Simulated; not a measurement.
The calculation used an electronic-structure code, DFT PBE, scalar-relativistic, plane waves, PAW. Settings: cutoff 420 eV, Γ-centred meshes spaced at most about 0.3 Å⁻¹, and about 0.25 Å⁻¹ or finer for metals (2π included), Gaussian smearing. No spin polarisation.

Each guess is relaxed in cell and atoms at zero pressure, on a coarse mesh first where it starts far from rest and then on a converged one. The steps can't lower the symmetry of the start, but it can rise. Energies are static (0 K, no zero-point motion).

Two unrelaxed guesses for HfSiO₄:

A.

```
Hf Si O
1.0
     4.05284    0.00000    0.00000
     0.00000    4.05284    0.00000
     0.00000    0.00000    4.27120
Hf Si O
1 1 4
Direct
  0.50000 0.50000 0.55822
  0.00000 0.00000 0.76341
  0.31625 0.00000 0.02037
  0.68375 0.00000 0.02037
  0.00000 0.31625 0.02037
  0.00000 0.68375 0.02037
```

B.

```
Hf Si O
1.0
     3.14349    0.00000    0.00000
    -1.57175    2.72234    0.00000
     0.00000    0.00000    6.97988
Hf Si O
1 1 4
Cartesian
  0.0000 0.0000 3.4899
  0.0000 0.0000 0.0000
  1.5718 0.9074 1.6311
  0.0000 1.8149 5.3488
  0.0000 1.8149 1.6311
  1.5718 0.9074 5.3488
```

Question: Which guess leads to the lower structure, and by how much?

Answer: A ends lower, by 16 meV/atom. A: P4mm at 11.7 Å³/atom → P4/mmm at 10.5 Å³/atom; B: P6/mmm at 10.0 Å³/atom → P6/mmm at 10.5 Å³/atom. Counting O atoms around Hf and Si (those within 1.25 times the shortest such distance or 1.15 times the sum of covalent radii; the shortest distance is added where it is long for a bond), the end of A has Hf 8, Si 8 and the end of B has Hf 12, Si 12 from 2.6 Å. End of A. Conventional cell: a = 4.894 Å, c = 2.629 Å. Hf has 2 Hf at 2.63 Å and 8 O at 2.64 Å; Si is surrounded by 8 O at 1.96 Å; O is surrounded by 2 Si at 1.96 Å, 3 O at 1.97–2.07 Å, 2 O at 2.63 Å and 2 Hf at 2.64 Å. End of B. Conventional cell: a = 3.612 Å, c = 5.577 Å. Hf is surrounded by 12 O at 2.43 Å and 2 Si at 2.79 Å; Si is surrounded by 12 O at 2.59 Å and 2 Hf at 2.79 Å; O has 3 O at 2.09 Å, 3 Hf at 2.43 Å, 1 O at 2.51 Å and 3 Si at 2.59 Å.

Ends held by symmetry can be saddle points. Neither end is the lowest form computed: that has the zircon type, space group I4_1/amd (No. 141), is reached from a cell as deposited in COD and lies 2.61 eV/atom below the better end. The k mesh leaves some 4 meV/atom of noise in the energy of each metallic cell. These runs have no spin–orbit coupling, which can matter for Hf. Some types were kept out of the candidates beforehand, so the set may lack a known form.
